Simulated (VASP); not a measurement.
# MoH6 (Im-3m) in VASP: relaxation of cell and atoms with PBE

Aim: the relaxation of cell and atoms of MoH6 with PBE.

Program: VASP 6.6.1. These are calculated values, not measurements. Logs are shortened: lines on timing, memory, paths and dates and some standing lists are left out, and cuts for length are marked.

## (1) The structure

Symmetry: Im-3m, No. 229, cubic system. The conventional cell has a = 5.561 Å, b = 5.561 Å, c = 5.561 Å, α = 90.00°, β = 90.00°, γ = 90.00°. H (site symmetry 4mm) has 1 Mo at 1.62 Å as nearest neighbours. Around Mo (site symmetry m-3m) lie 6 H at 1.62 Å.

The cell was built by a generator and needn't be a form met in nature.

## (2) Relaxation of cell and atoms, PBE

File INCAR:

```
SYSTEM = MoH6
PREC = Normal ; ENCUT = 520
EDIFF = 1E-4 ; ISMEAR = 0
SIGMA = 0.15 ; LREAL = .FALSE.
LASPH = .TRUE. ; NELM = 60
ALGO = Fast ; ISIF = 3
LWAVE = .FALSE. ; LCHARG = .FALSE.
GGA = PE ; IBRION = 2
NSW = 24 ; EDIFFG = -0.08
```

File KPOINTS:

```
Automatic mesh
0
G
  4 4 4
  0 0 0
```

File POSCAR:

```
MoH6
1.0
   -2.7806862700      2.7806862700      2.7806862700
    2.7806862700     -2.7806862700      2.7806862700
    2.7806862700      2.7806862700     -2.7806862700
H Mo
6 1
Direct
    0.0000000000      0.2915476600      0.2915476600
    0.0000000000      0.7084523400      0.7084523400
    0.2915476600      0.0000000000      0.2915476600
    0.7084523400      0.0000000000      0.7084523400
    0.2915476600      0.2915476600      0.0000000000
    0.7084523400      0.7084523400      0.0000000000
    0.0000000000      0.0000000000      0.0000000000
```

Potentials or basis: VASP PAW PBE potentials, release 64 (H, Mo_sv).

The run is started by

```bash
> cat potpaw_PBE.64/H/POTCAR potpaw_PBE.64/Mo_sv/POTCAR > POTCAR
> mpirun -np 1 vasp_std > vasp.out
```

OUTCAR:

```text
SYSTEM = MoH6
   PREC = Normal
   ENCUT = 520
   EDIFF = 1E-4
   ISMEAR = 0
   LREAL = .FALSE.
   LASPH = .TRUE.
   NELM = 60
   ISIF = 3
   GGA = PE
   IBRION = 2
   NSW = 24
   EDIFFG = -0.08

 ion  position               nearest neighbor table
   1  0.000  0.292  0.292-   7 1.62
   2  0.000  0.708  0.708-   7 1.62
   3  0.292  0.000  0.292-   7 1.62
   4  0.708  0.000  0.708-   7 1.62
   5  0.292  0.292  0.000-   7 1.62
   6  0.708  0.708  0.000-   7 1.62
   7  0.000  0.000  0.000-   1 1.62   2 1.62   3 1.62   4 1.62   5 1.62   6 1.62

  LATTYP: Found a body centered cubic cell.
 ALAT       =     5.5613725400

  Lattice vectors:

 A1 = (  -2.7806862700,   2.7806862700,   2.7806862700)
 A2 = (   2.7806862700,  -2.7806862700,   2.7806862700)
 A3 = (   2.7806862700,   2.7806862700,  -2.7806862700)

Analysis of symmetry for initial positions (statically):
=====================================================================
 Subroutine PRICEL returns:
 Original cell was already a primitive cell.

 Routine SETGRP: Setting up the symmetry group for a
 body centered cubic supercell.

 Subroutine GETGRP returns: Found 48 space group operations
 (whereof 48 operations were pure point group operations)
 out of a pool of 48 trial point group operations.

The static configuration has the point symmetry O_h .

Analysis of symmetry for dynamics (positions and initial velocities):
=====================================================================
 Subroutine PRICEL returns:
 Original cell was already a primitive cell.

 Routine SETGRP: Setting up the symmetry group for a
 body centered cubic supercell.

 Subroutine GETGRP returns: Found 48 space group operations
 (whereof 48 operations were pure point group operations)
 out of a pool of 48 trial point group operations.

The dynamic configuration has the point symmetry O_h .

 Subroutine INISYM returns: Found 48 space group operations
 (whereof 48 operations are pure point group operations),
 and found     1 'primitive' translations

----------------------------------------------------------------------------------------

                                     Primitive cell

  volume of cell :      86.0035

  direct lattice vectors                    reciprocal lattice vectors
    -2.780686270  2.780686270  2.780686270     0.000000000  0.179811727  0.179811727
     2.780686270 -2.780686270  2.780686270     0.179811727  0.000000000  0.179811727
     2.780686270  2.780686270 -2.780686270     0.179811727  0.179811727  0.000000000

  length of vectors
     4.816289900  4.816289900  4.816289900     0.254292183  0.254292183  0.254292183

  position of ions in fractional coordinates (direct lattice)
     0.000000000  0.291547660  0.291547660
     0.000000000  0.708452340  0.708452340
     0.291547660  0.000000000  0.291547660
     0.708452340  0.000000000  0.708452340
     0.291547660  0.291547660  0.000000000
     0.708452340  0.708452340  0.000000000
     0.000000000  0.000000000  0.000000000

  ion indices of the primitive-cell ions
   primitive index   ion index
                 1           1
                 2           2
                 3           3
                 4           4
                 5           5
                 6           6
                 7           7

----------------------------------------------------------------------------------------

 KPOINTS: Automatic mesh

Automatic generation of k-mesh.
 Grid dimensions read from file:
 generate k-points for:    4    4    4

 Generating k-lattice:

  Cartesian coordinates                     Fractional coordinates (reciprocal lattice)
     0.000000000  0.044952932  0.044952932     0.250000000  0.000000000  0.000000000
     0.044952932  0.000000000  0.044952932     0.000000000  0.250000000  0.000000000
     0.044952932  0.044952932  0.000000000     0.000000000  0.000000000  0.250000000

  Length of vectors
     0.063573046  0.063573046  0.063573046

  Shift w.r.t. Gamma in fractional coordinates (k-lattice)
     0.000000000  0.000000000  0.000000000

 Subroutine IBZKPT returns following result:
 ===========================================

 Found      8 irreducible k-points:

 Following reciprocal coordinates:
            Coordinates               Weight
  0.000000  0.000000  0.000000      1.000000
  0.250000  0.000000  0.000000     12.000000
  0.500000  0.000000  0.000000      6.000000
  0.250000  0.250000  0.000000     24.000000
  0.250000  0.250000  0.250000      2.000000
 -0.250000  0.250000  0.250000      6.000000
  0.500000  0.500000  0.250000     12.000000
  0.500000  0.500000  0.500000      1.000000
   k-points           NKPTS =      8   k-points in BZ     NKDIM =      8   number of bands    NBANDS=     14
   number of dos      NEDOS =    301   number of ions     NIONS =      7
   total plane-waves  NPLWV =  21952
   dimension x,y,z NGX =    28 NGY =   28 NGZ =   28
   dimension x,y,z NGXF=    56 NGYF=   56 NGZF=   56
   ions per type =               6   1
   NGX,Y,Z   is equivalent  to a cutoff of   9.66,  9.66,  9.66 a.u.
   NGXF,Y,Z  is equivalent  to a cutoff of  19.33, 19.33, 19.33 a.u.
 SYSTEM =  MoH6
   PREC   = normal    normal or accurate (medium, high low for compatibility)
   ISTART =      0    job   : 0-new  1-cont  2-samecut
   ICHARG =      2    charge: 1-file 2-atom 10-const
   ISPIN  =      1    spin polarized calculation?
   LNONCOLLINEAR =      F non collinear calculations
   LSORBIT =      F    spin-orbit coupling
   LASPH  =      T    aspherical Exc in radial PAW
   ENCUT  =  520.0 eV  38.22 Ry    6.18 a.u.   8.96  8.96  8.96*2*pi/ulx,y,z
   NELM   =     60;   NELMIN=  2; NELMDL= -5     # of ELM steps
   EDIFF  = 0.1E-03   stopping-criterion for ELM
   LREAL  =      F    real-space projection
   EDIFFG = -.8E-01   stopping-criterion for IOM
   NSW    =     24    number of steps for IOM
   IBRION =      2    ionic relax: 0-MD 1-quasi-New 2-CG
   NFREE  =      1    steps in history (QN), initial steepest desc. (CG)
   ISIF   =      3    stress and relaxation
   ISYM   =      2    0-nonsym 1-usesym 2-fastsym
   POTIM  = 0.5000    time-step for ionic-motion
   TEBEG  =    0.0;   TEEND  =   0.0 temperature during run
   PSTRESS=    0.0 pullay stress
   NELECT =      20.0000    total number of electrons
   NUPDOWN=      -1.0000    fix difference up-down
   EMIN   =  10.00;   EMAX   =-10.00  energy-range for DOS
   EFERMI =   0.00;   METHOD = LEGACY
   ISMEAR =     0;   SIGMA  =   0.15  broadening in eV -4-tet -1-fermi 0-gaus
   EFERMI_NEDOS =   21; number of points for ismear=-14 and -15
   IALGO  =     68    algorithm
   IMIX   =      4    mixing-type and parameters
     AMIX     =   0.40;   BMIX     =  1.00
     AMIX_MAG =   1.60;   BMIX_MAG =  1.00
  volume/ion in A,a.u.               =      12.29        82.91
  Fermi-wavevector in a.u.,A,eV,Ry     =   1.006730  1.902443 13.789566  1.013504
  Thomas-Fermi vector in A             =   2.139490
   LORBIT       =      0    0 simple, 1 ext, 2 COOP (PROOUT), +10 PAW based schemes
   GGA     = PE    functional components
   LHFCALC =     F    Hartree Fock is set to
   AEXX    =    0.0000 exact exchange contribution
   IVDW    =     0    specifies the selected vdW correction
   LEPSILON=     F    determine dielectric tensor
   LRPA    =     F    only Hartree local field effects (RPA)
 conjugate gradient relaxation of ions
 non-spin polarized calculation
 RMM-DIIS sequential band-by-band and
 Gauss-broadening in eV      SIGMA  =   0.15
  energy-cutoff  :      520.00
  volume of cell :       86.00
 maximum number of plane-waves:      2340
   NGX = 17   NGY = 17   NGZ = 17

--------------------------------------- Ionic step        1  -------------------------------------------

 number of electron      20.0000005 magnetization

 Free energy of the ion-electron system (eV)
  ---------------------------------------------------
  ext. energy  EPLUGINS =         0.00000000
  ---------------------------------------------------
  free energy    TOTEN  =       -19.55542440 eV

  energy without entropy =      -19.44449181  energy(sigma->0) =      -19.49995810

------------------------ aborting loop because EDIFF is reached ----------------------------------------

  FORCE on cell =-STRESS in cart. coord.  units (eV):
  Direction    XX          YY          ZZ          XY          YZ          ZX
  --------------------------------------------------------------------------------------
  -------------------------------------------------------------------------------------
  Total        7.0996785      7.0996785      7.0996785      0.0000000     -0.0000000     -0.0000000
  in kB      132.2614541    132.2614541    132.2614541      0.0000000     -0.0000000     -0.0000000
  external PRESSURE =     132.2614541 kB  Pullay stress =       0.0000000 kB
[... 104 lines left out ...]
  FREE ENERGIE OF THE ION-ELECTRON SYSTEM (eV)
  ---------------------------------------------------
  free  energy   TOTEN  =       -21.1274537563 eV

  energy  without entropy=      -20.9735797337  energy(sigma->0) =      -21.05051675

 E-fermi :  -1.3666     XC(G=0):  -7.7693

 val. band max:       -1.3964654005   @ k =   0.2500   0.0000   0.0000
 cond. band min:      -1.3499782092   @ k =   0.2500   0.2500   0.0000
 fundamental gap:      0.0464871914
 Fermi energy:        -1.3666160427

 k-point     1 :       0.0000    0.0000    0.0000
  band No.  band energies     occupation
      1     -62.6288      2.00000
      2     -36.6516      2.00000
      3     -36.6516      2.00000
      4     -36.6516      2.00000
      5      -6.7671      2.00000
      6      -4.8766      2.00000
      7      -4.8766      2.00000
      8      -1.4081      1.30395
      9      -1.4081      1.30395
     10      -1.4080      1.30393
     11      -0.3648      0.00000
     12      -0.3648      0.00000
     13      -0.3648      0.00000
     14       3.7877      0.00000
[... 103 lines left out ...]
 k-point     8 :       0.5000    0.5000    0.5000
  band No.  band energies     occupation
      1     -62.6288      2.00000
      2     -36.6529      2.00000
      3     -36.6529      2.00000
      4     -36.6529      2.00000
      5      -5.5684      2.00000
      6      -5.5684      2.00000
      7      -4.4548      2.00000
      8      -1.2318      0.20370
      9      -1.2318      0.20370
     10      -1.2318      0.20370
     11      -1.0679      0.00485
     12      -1.0679      0.00485
     13      -1.0679      0.00485
     14       2.6509      0.00000

[... ionic steps 4 to 21 ...]

--------------------------------------- Ionic step       22  -------------------------------------------

 number of electron      19.9999995 magnetization

 E-fermi :   3.7164     XC(G=0): -10.0399

 val. band max:        3.7041064064   @ k =   0.2500   0.0000   0.0000
 cond. band min:       3.7191527358   @ k =   0.2500   0.2500   0.2500
 fundamental gap:      0.0150463294
 Fermi energy:         3.7164457223

 k-point     1 :       0.0000    0.0000    0.0000
  band No.  band energies     occupation
      1     -56.9262      2.00000
      2     -31.0671      2.00000
      3     -31.0671      2.00000
      4     -31.0671      2.00000
      5      -7.4328      2.00000
      6      -3.1814      2.00000
      7      -3.1814      2.00000
      8       3.1555      2.00000
      9       3.1555      2.00000
     10       3.1555      2.00000
     11       6.9223      0.00000
     12       8.8487      0.00000
     13       8.8487      0.00000
     14       8.8487      0.00000
[... 196 lines left out ...]
  energy  without entropy=      -25.2190198708  energy(sigma->0) =      -25.24186323

--------------------------------------- Ionic step       24  -------------------------------------------

 number of electron      19.9999995 magnetization

 Free energy of the ion-electron system (eV)
  ---------------------------------------------------
  ext. energy  EPLUGINS =         0.00000000
  ---------------------------------------------------
  free energy    TOTEN  =       -25.27049127 eV

  energy without entropy =      -25.22396222  energy(sigma->0) =      -25.24722675

 E-fermi :   3.5289     XC(G=0):  -9.9619

 val. band max:        3.5274878806   @ k =   0.2500   0.0000   0.0000
 cond. band min:       3.5555760469   @ k =   0.2500   0.2500   0.2500
 fundamental gap:      0.0280881663
 Fermi energy:         3.5289083710

 k-point     1 :       0.0000    0.0000    0.0000
  band No.  band energies     occupation
      1     -57.1217      2.00000
      2     -31.2551      2.00000
      3     -31.2551      2.00000
      4     -31.2551      2.00000
      5      -7.3688      2.00000
      6      -3.1624      2.00000
      7      -3.1624      2.00000
      8       2.9984      2.00000
      9       2.9984      2.00000
     10       2.9984      2.00000
     11       6.7573      0.00000
     12       8.4266      0.00000
     13       8.4266      0.00000
     14       8.4266      0.00000
[... 151 lines left out ...]
  FREE ENERGIE OF THE ION-ELECTRON SYSTEM (eV)
  ---------------------------------------------------
  free  energy   TOTEN  =       -25.2704912735 eV

  energy  without entropy=      -25.2239622169  energy(sigma->0) =      -25.24722675

 reached required accuracy - stopping structural energy minimisation
```

Run time: 68 s. Hardware: 1 thread of Intel Xeon 6975P-C (Granite Rapids), shared host; peak memory 0.16 GiB.

What came out:

| Property | Result |
| --- | --- |
| Free energy | -25.2705 eV |
| Relaxed volume | 6.92 Å³/atom |
| Relaxed cell | a = 3.978 Å, b = 3.978 Å, c = 3.978 Å, α = 109.47°, β = 109.47°, γ = 109.47° |
| Space group after relaxing (to 0.05 Å) | Im-3m (No. 229) |
| Energy gained by relaxing | 816.4 meV/atom |
| Ionic steps | 24 |
| Pressure after relaxing | -0.1 GPa |
| Largest force after relaxing | 0.053 eV/Å |
| Band gap on the k mesh | none (metal or under the smearing width) |

Forces in eV/Å, atoms in the order of the input:
```
H   -0.053  0.000  0.000
H    0.053  0.000  0.000
H    0.000 -0.053  0.000
H    0.000  0.053  0.000
H    0.000  0.000 -0.053
H    0.000  0.000  0.053
Mo   0.000  0.000  0.000
```

Step by step:
```
step  energy change (eV)  largest force (eV/Å)  pressure (GPa)  volume (Å³)
   1              0.0000                3.2267           13.23        86.00
   2             -1.5435                0.0773           -5.26        99.26
   3             -1.5720                0.3293           -3.83        97.39
   4             -1.5719                0.3647           -3.61        97.15
   5             -1.7088                0.4387           -3.34        93.34
   6             -2.1781                0.7179           -4.40        82.51
   7             -3.3500                1.4117            0.19        63.43
   8             -4.3127                0.0220           43.96        34.55
   9             -3.5921                2.2873            4.94        52.90
  10             -4.3224                2.7252           14.81        43.08
  11             -4.6627                2.3286           25.26        38.66
  12             -4.6159                2.0062           29.99        37.28
  13             -4.6409                1.7533           31.03        36.95
  14             -4.6507                1.5052           31.97        36.66
  15             -4.6847                1.4669           31.32        36.80
  16             -4.7824                1.3598           29.02        37.22
  17             -4.9597                1.1494           25.40        38.07
  18             -5.2469                0.7632           18.72        39.81
  19             -5.5920                0.0986            8.34        43.45
  20             -5.6172                0.8879           -2.21        51.38
  21             -5.6907                0.5424            1.41        47.93
  22             -5.6923                0.4947            1.98        47.52
  23             -5.7093                0.2493            0.74        48.00
  24             -5.7151                0.0532           -0.09        48.44
```

Final structure:
```cif
data_structure
_symmetry_space_group_name_H-M 'P 1'
_symmetry_Int_Tables_number 1
_cell_length_a 3.9776
_cell_length_b 3.9776
_cell_length_c 3.9776
_cell_angle_alpha 109.471
_cell_angle_beta 109.471
_cell_angle_gamma 109.471
_cell_volume 48.44
loop_
_atom_site_label
_atom_site_type_symbol
_atom_site_fract_x
_atom_site_fract_y
_atom_site_fract_z
_atom_site_occupancy
H1 H 0.00000 0.40763 0.40763 1
H2 H 0.00000 0.59237 0.59237 1
H3 H 0.40763 0.00000 0.40763 1
H4 H 0.59237 0.00000 0.59237 1
H5 H 0.40763 0.40763 0.00000 1
H6 H 0.59237 0.59237 0.00000 1
Mo1 Mo 0.00000 0.00000 0.00000 1
```

Caveat: the k mesh is coarse (spacing up to 0.40 Å⁻¹), so the values aren't converged; the volume moved by over 15 % at a fixed basis, so the end points are rough; the relaxation stopped at a loose force limit of 0.08 eV/Å, so its end isn't a converged minimum.
